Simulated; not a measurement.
## Forms of Nb3GeP3S: one energy to predict

The calculation used DFT PBE, scalar-relativistic, plane waves, PAW. All cells share a 420 eV cutoff and Γ-centred k meshes spaced at most about 0.3 Å⁻¹ (about 0.25 or finer for metals, 2π included). No spin polarisation.

All energies are static (0 K, no zero-point motion). Rows are sorted by volume; energies count from the lowest form computed. Coordination counts P or S atoms around Ge and Nb (for each partner element, those within 1.25 times its shortest distance or 1.15 times the sum of covalent radii, where it is the nearest in units of that sum or under 1.3; a plus sign parts groups by distance over the sum of covalent radii; a slash parts the counts of unlike sites).

```
row    form    source  atoms      coordination  V (Å³/atom)  gap on mesh (eV)  ΔE (meV/atom)
  1      R3  invented      8        Nb 7, Ge 6         15.6                 0            112
  2      Cm  invented      8        Nb 6, Ge 6         15.9                 0            100
  3    P4mm  invented      8        Nb 6, Ge 6         16.0                 0              ?
  4  P4/mmm  invented      8    Nb 5+1/6, Ge 6         17.0                 0             24
  5    P4mm  invented      8  Nb 1+4/5/6, Ge 6         17.3                 0              0
```

The cell of row 3:

```xyz
8
Lattice="4.9164 0.0000 0.0000 0.0000 4.9164 0.0000 0.0000 0.0000 5.2930" Properties=species:S:1:pos:R:3 pbc="T T T"
Nb    2.4582    0.0000    1.7337
Nb    0.0000    2.4582    1.7337
Nb    2.4582    2.4582    5.0667
Ge    0.0000    0.0000    5.2430
P     2.4582    0.0000    4.4031
P     0.0000    2.4582    4.4031
P     0.0000    0.0000    2.6683
S     2.4582    2.4582    2.3604
```

Task: Estimate the missing energy, and say where the row ranks.

Result: 103 meV/atom, which puts it level, within the accuracy, with row 2 and below row 1. Counting P or S atoms around Ge and Nb, row 3 has Nb 6, Ge 6 and the lowest form (row 5) has Nb 1+4/5/6, Ge 6.

An observed structure of this formula, if there is one, may be missing.

For metals, differences of a few meV/atom aren't resolved. Cells relaxed within their symmetry can be saddle points. Some structure types and database cells were kept out of the candidates from the start, so a known form may be missing.
